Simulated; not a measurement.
Computed with DFT PBE, scalar-relativistic, plane waves, PAW. All cells share a 420 eV cutoff and Γ-centred k meshes spaced at most about 0.3 Å⁻¹ (about 0.25 or finer for metals, 2π included). Spin is collinear in cells that carry moments; the others ran without spin or lost their moments.

All energies are static (0 K, no zero-point motion).

Two relaxed structures of Hf2TiO5:

A. (no moments)

Space group Cmmm (No. 65). a = 5.481 Å, b = 8.696 Å, c = 5.311 Å, α = 90.00°, β = 90.00°, γ = 90.00°
```json
{"atom": "Hf", "site": "4e", "symmetry": "..2/m", "x": "0.2500", "y": "0.7500", "z": "0.0000"}
{"atom": "Ti", "site": "2c", "symmetry": "mmm", "x": "0.5000", "y": "0.0000", "z": "0.5000"}
{"atom": "O", "site": "8n", "symmetry": "m..", "x": "0.5000", "y": "0.8427", "z": "0.2483"}
{"atom": "O", "site": "2d", "symmetry": "mmm", "x": "0.0000", "y": "0.0000", "z": "0.5000"}
```

B. (parallel moments up to 2.5 μB, with smaller opposite ones on O)

Space group P6/mmm (No. 191). a = 6.827 Å, b = 6.827 Å, c = 4.128 Å, α = 90.00°, β = 90.00°, γ = 120.00°
```
atom  site  symmetry       x       y       z
  Hf    2d      -6m2  0.3333  0.6667  0.5000
  Ti    1a     6/mmm  0.0000  0.0000  0.0000
   O    3g       mmm  0.5000  0.0000  0.5000
   O    2c      -6m2  0.3333  0.6667  0.0000
```

Question: Which form is favoured at zero pressure, and by what margin per atom?

Answer: A is lower, by 193 meV/atom. A has space group Cmmm (No. 65), 15.8 Å³/atom and no gap on its mesh; B has space group P6/mmm (No. 191), 20.8 Å³/atom and no gap. Counting O atoms around Hf and Ti (those within 1.25 times the shortest such distance or 1.15 times the sum of covalent radii; the shortest distance is added where it is long for a bond), A has Hf 4, Ti 4 and B has Hf 5, Ti 18 from 3.9 Å. Their magnetic states differ too. The denser one is the lower, and pressure would at first widen the difference. In A, Hf has 4 O at 2.07 Å and 2 Hf at 2.74 Å; around Ti lie 4 O at 1.91 Å and 2 O at 2.74 Å; around O on a site of symmetry m lie 1 Ti at 1.91 Å and 2 Hf at 2.07 Å; 1 more site not described. In B, Hf is surrounded by 5 O at 1.97–2.06 Å; Ti has 18 O at 3.94–3.99 Å and 2 Ti at 4.13 Å; O on a site of symmetry mmm has 2 Hf at 1.97 Å, 4 O at 2.85 Å, 4 O at 3.41 Å and 4 Ti at 3.99 Å; 1 more site not described. Both come from invented guesses. The lowest form computed isn't among them: it has space group P4/mmm (No. 123), 10.1 Å³/atom and lies 112 meV/atom below the best shown.

These runs have no spin–orbit coupling, which can matter for Hf. In such compounds of Ti a zero gap at this level may well be an artefact, since no Hubbard U is applied. A magnetic state wasn't ruled out in cells without spin, among them Cmmm. The magnetic state reached may not be the lowest. Cells relaxed within their symmetry can be saddle points. Some types were kept out of the candidates beforehand, so the set may lack a known form.

The preference for A mainly reflects titanium's bonding. In A, Ti has four short bonds to oxygen, whereas in B it sits in an open cage with its nearest oxygen at 3.94 Å, too far for appreciable covalent bonding. The moments in B probably belong largely to this nearly isolated Ti, which keeps valence electrons that the Hf–O framework could otherwise take up.

A is itself poorly bonded: the oxygen atoms 2.74 Å from Ti are at most weakly held. Its Hf–Hf contacts are shorter than those in hafnium metal, which suggests either d–d bonding or crowding imposed by the cell.

The composition has too little oxygen to bring all the group 4 metals to their highest oxidation state, so occupied metal d states are expected, and metallicity is chemically plausible though not established. The 193 meV/atom margin therefore ranks two strained arrangements rather than two realistic polymorphs. The much denser P4/mmm form lies lower still, probably because it bonds the metals and oxygen more completely.
